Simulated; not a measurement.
Method: DFT PBE, scalar-relativistic, plane waves, PAW. Cutoff 420 eV, Γ-centred meshes of about 0.25 Å⁻¹ or finer for metals and 0.3 Å⁻¹ for insulators (2π included), Gaussian smearing. No spin polarisation.

All energies are static (0 K, no zero-point motion).

Compare these two cells of Sn3Te2O, each relaxed at this level.

A.

```
Sn Te O
1.0
     4.26114    0.00000    0.00000
     0.00000    4.50141    0.00000
     0.00000    0.00000    8.80906
Sn Te O
3 2 1
Direct
  0.00000 0.50000 0.10520
  0.00000 0.50000 0.75301
  0.50000 0.50000 0.43105
  0.50000 0.00000 0.03643
  0.00000 0.00000 0.50417
  0.50000 0.50000 0.67015
```

B.

```
Sn Te O
1.0
     6.89096    0.00000    0.00000
    -3.44548    5.96774    0.00000
     0.00000    0.00000    4.48849
Sn Te O
3 2 1
Direct
  0.00000 0.31888 0.00000
  0.31888 0.00000 0.00000
  0.68112 0.68112 0.00000
  0.33333 0.66667 0.50000
  0.66667 0.33333 0.50000
  0.00000 0.00000 0.00000
```

Question: Which would you expect to be lower, and how large is the difference?

Answer: They are level within the accuracy (3 meV/atom apart, with A the lower in these runs). A has space group Pmm2 (No. 25), 28.2 Å³/atom and no gap on its mesh; B has space group P-62m (No. 189), 30.8 Å³/atom and no gap. Counting O or Te atoms around Sn (for each partner element, those within 1.25 times its shortest distance or 1.15 times the sum of covalent radii, where it is the nearest in units of that sum or under 1.3; a slash parts the counts of unlike sites), A has Sn 4/5 and B has Sn 5. In A, Sn on its first site has 1 Sn at 3.10 Å, 4 Te at 3.16 Å and 2 Sn at 3.57 Å; Te on its first site is surrounded by 4 Sn at 3.16 Å; around O lie 1 Sn at 2.11 Å, 2 Sn at 2.25 Å and 4 Te at 3.43 Å; 3 more sites not described. In B, around Sn lie 1 O at 2.20 Å and 4 Te at 3.25 Å; Te is surrounded by 6 Sn at 3.25 Å; O has 3 Sn at 2.20 Å. Both come from trial cells of a structure search, whose lowest cell (Aem2, 29.0 Å³/atom) lies 110 meV/atom below the lower of the two.

For metals, differences of a few meV/atom aren't resolved. No dispersion correction is applied, so the spacing and binding between layers, chains or molecules are poorly described (Pmm2), and this can change margins and order among such cells. Spin–orbit coupling, which can matter for Te, is left out. The zero gap of Pmm2, P-62m may come from the functional, which often closes small gaps. With atoms moved at random, B came back. A had no clear such test and can be a saddle point. Some structure types and database cells were kept out of the candidates from the start, so a known form may be missing.

Cost: 3 of the runs behind this (PBE cell relaxation; inputs of 6 to 12 atoms) took 58 s to 5.8 min of wall time each, on one thread of Intel Xeon 6975P-C (Granite Rapids). Launch command: `dft run input.yaml --threads 1 --pin off --max-ram 2560MiB --backend cpu --events-out ev --progress --plain --runs-dir out`. The hosts were shared, and the program was a development build.
